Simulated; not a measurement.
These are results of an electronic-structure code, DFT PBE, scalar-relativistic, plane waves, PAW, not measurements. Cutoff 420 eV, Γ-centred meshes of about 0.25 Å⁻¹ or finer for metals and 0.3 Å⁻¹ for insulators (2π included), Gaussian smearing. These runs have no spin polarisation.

A search over trial structures of Mg₃TiCu₄ gave this relaxed cell.

```
Mg Ti Cu
1.0
     6.33892    0.00000    0.00000
     0.00000    6.33892    0.00000
     0.00000    0.00000    3.08618
Mg Ti Cu
3 1 4
Direct
  0.00000 0.00000 0.50000
  0.50000 0.00000 0.50000
  0.00000 0.50000 0.50000
  0.50000 0.50000 0.50000
  0.73589 0.73589 0.00000
  0.26411 0.26411 0.00000
  0.26411 0.73589 0.00000
  0.73589 0.26411 0.00000
```

Question: Does it survive phonon and random-displacement tests?

Answer: As far as tested, yes. The phonons on a 1×1×2 q mesh of the computed 8-atom cell show no imaginary mode. (Phonon run: 6×6×10 k mesh, Gaussian smearing of 0.10 eV.) After random moves of the atoms it relaxes back. The optical modes at Γ run from 63 to 280 cm⁻¹, and the highest mode on the mesh lies at 296 cm⁻¹. Mg on a site of symmetry 4/mmm has 8 Cu at 2.83 Å and 6 Mg at 3.09–3.17 Å; Mg on a site of symmetry mmm is surrounded by 8 Cu at 2.72 Å, 4 Mg at 3.09–3.17 Å and 2 Ti at 3.17 Å; Ti has 8 Cu at 2.62 Å, 2 Ti at 3.09 Å and 4 Mg at 3.17 Å; Cu has 2 Ti at 2.62 Å, 6 Mg at 2.72–2.83 Å, 4 Cu at 2.99–3.09 Å and 2 Cu at 3.35 Å.

Phonons of metals hang on the k mesh and the smearing.

Wall times, where recorded: PBE cell relaxation (8 atoms), 6.6 min on one thread; PBE phonon run, 14 min on 3 threads. They ran on Arm Neoverse V1. Launch command of the longer: `dft run input.yaml --threads 3 --pin off --max-ram 7680MiB --backend cpu --events-out ev --progress --plain --runs-dir out`. Each time covers all that its run computed. The hosts were shared, so the times are rough. The program was a development build.
